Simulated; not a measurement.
O-17 NMR of the central transition in Sr₄Al₆WO₁₆

Cell: a COD entry, its atoms then relaxed with PBE in this cell.

```
Sr Al W O
1.0
    -4.71000    4.71000    4.71000
     4.71000   -4.71000    4.71000
     4.71000    4.71000   -4.71000
Sr Al W O
4 6 1 16
Direct
  0.48468 0.48468 0.48468
  0.00000 0.00000 0.51532
  0.51532 0.00000 0.00000
  0.00000 0.51532 0.00000
  0.50000 0.25000 0.75000
  0.50000 0.75000 0.25000
  0.75000 0.50000 0.25000
  0.25000 0.50000 0.75000
  0.25000 0.75000 0.50000
  0.75000 0.25000 0.50000
  0.00000 0.00000 0.00000
  0.65254 0.32140 0.65254
  0.66886 0.00000 0.34746
  0.34746 0.00000 0.66886
  0.33114 0.67860 0.33114
  0.65254 0.65254 0.32140
  0.34746 0.66886 0.00000
  0.66886 0.34746 0.00000
  0.33114 0.33114 0.67860
  0.32140 0.65254 0.65254
  0.00000 0.34746 0.66886
  0.00000 0.66886 0.34746
  0.67860 0.33114 0.33114
  0.78159 0.78159 0.78159
  0.00000 0.00000 0.21841
  0.21841 0.00000 0.00000
  0.00000 0.21841 0.00000
```

Atoms are numbered from 1 in the order listed; like atoms form one site, named after its first atom.

Level of theory: DFT, r2SCAN, plane waves and PAW, scalar-relativistic, 500 eV cutoff, Γ-centred 4×4×4 k-points, Fermi–Dirac smearing 0.02 eV.

O-17 has I = 5/2 and Q = -25.58 mb (Pyykkö 2018); at 23.5 T its Larmor frequency is ν₀ = 135.7 MHz. Only the quadrupole interaction is simulated: positions count from each site's isotropic chemical shift, and J coupling is left out, as are shift anisotropy and dipolar coupling, which fast spinning averages.

Question: What does the O-17 spectrum (fast magic-angle spinning) show for each site?

Answer: 

| site | first shell | C_Q (MHz) | η | P_Q (MHz) | δ_QIS (ppm) | breadth (kHz) |
| --- | --- | --- | --- | --- | --- | --- |
| O12 | 2 Al at 1.73 Å, angle 148°; also 2 Sr at 2.59–2.69 Å | -1.25 | 0.98 | 1.44 | -0.671 | 0.200 |
| O24 | 1 W at 1.78 Å; also 1 Sr at 2.42 Å | -0.565 | 0.00 | 0.565 | -0.104 | 0.0302 |

δ_QIS = −(ν_Q²/30ν₀²)[I(I+1) − 3/4](1 + η²/3) × 10⁶ ppm with ν_Q = 3|C_Q|/[2I(2I−1)]; it falls as 1/B₀² in ppm, and the breadth as 1/B₀ in kHz.

An axis of threefold or higher order runs through O24, so V_zz lies along it and η is zero.

The largest force is 0.5 eV/Å, so the atoms aren't at the calculated equilibrium and relaxing them would move these values. Without spin–orbit coupling the gradients at and beside W can be off by some per cent, at some sites by more. The database positions were far from equilibrium, so the relaxed structure may not be the compound's real one.

The run behind this (27 atoms in its input) took 66 s of wall time on one thread of Intel Xeon Platinum 8488C (Sapphire Rapids). Command: `dft run input.yaml --threads 1 --pin off --max-ram 3072MiB --backend cpu --events-out ev --progress --plain --runs-dir out`. The host was shared, so the time is rough. The program was a development build.
